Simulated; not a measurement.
## Phonon dispersion of Mo2WS6

The calculation used DFT PBE, scalar-relativistic, plane waves, PAW. Cutoff 420 eV, 6×6×4 k-points (Γ-centred), fixed occupations. No spin polarisation. Phonons by linear response, acoustic sum rule imposed.

Relaxed structure:
```
CELL_PARAMETERS angstrom
5.52015 0.00000 0.00000
-2.76008 4.78059 0.00000
0.00000 0.00000 7.78304
ATOMIC_POSITIONS crystal
Mo 0.33333 0.66667 0.00000
Mo 0.66667 0.33333 0.00000
W 0.00000 0.00000 0.00000
S 0.33285 0.00000 0.20104
S 0.00000 0.33285 0.20104
S 0.66715 0.66715 0.20104
S 0.33285 0.00000 0.79896
S 0.00000 0.33285 0.79896
S 0.66715 0.66715 0.79896
```

The cell was found from a structure generator's guess, not taken from experiment. Spin–orbit coupling is left out, which matters for heavy elements. The q mesh is coarse, so values between its points are rough. No dispersion correction is applied, so modes and constants that involve weak contacts between layers, chains or molecules come out too soft.

Force constants from linear response on a 2×2×1 q mesh.

**Question.** Is the structure dynamically stable on this mesh?

**Answer.** Yes, on this mesh: no mode is imaginary.

**Question.** Give the frequencies (cm⁻¹; i marks imaginary ones) at the irreducible q points, in fractions of the reciprocal vectors, the Γ row without the LO field.

**Answer.**
| q | star | frequencies |
| --- | --- | --- |
| 0.000 0.000 0.000 | 1 | 0 0 0 154 162 162 180 219 219 279 279 314 314 326 334 334 338 345 352 352 364 372 372 384 384 401 450 |
| 0.000 -0.500 0.000 | 3 | 89 104 116 132 140 161 169 184 213 296 297 303 323 323 328 332 342 348 350 357 359 367 390 395 395 400 404 |

Timing: the PBE phonon run behind this took 8.2 min of wall time on 4 threads of AMD EPYC 7R43 (Zen 3), with a peak memory of 3.2 GiB. The command was `dft run input.yaml --threads 4 --pin off --max-ram 8192MiB --backend cpu --events-out ev --progress --plain --runs-dir out`. The host was shared, and the program was a development build.
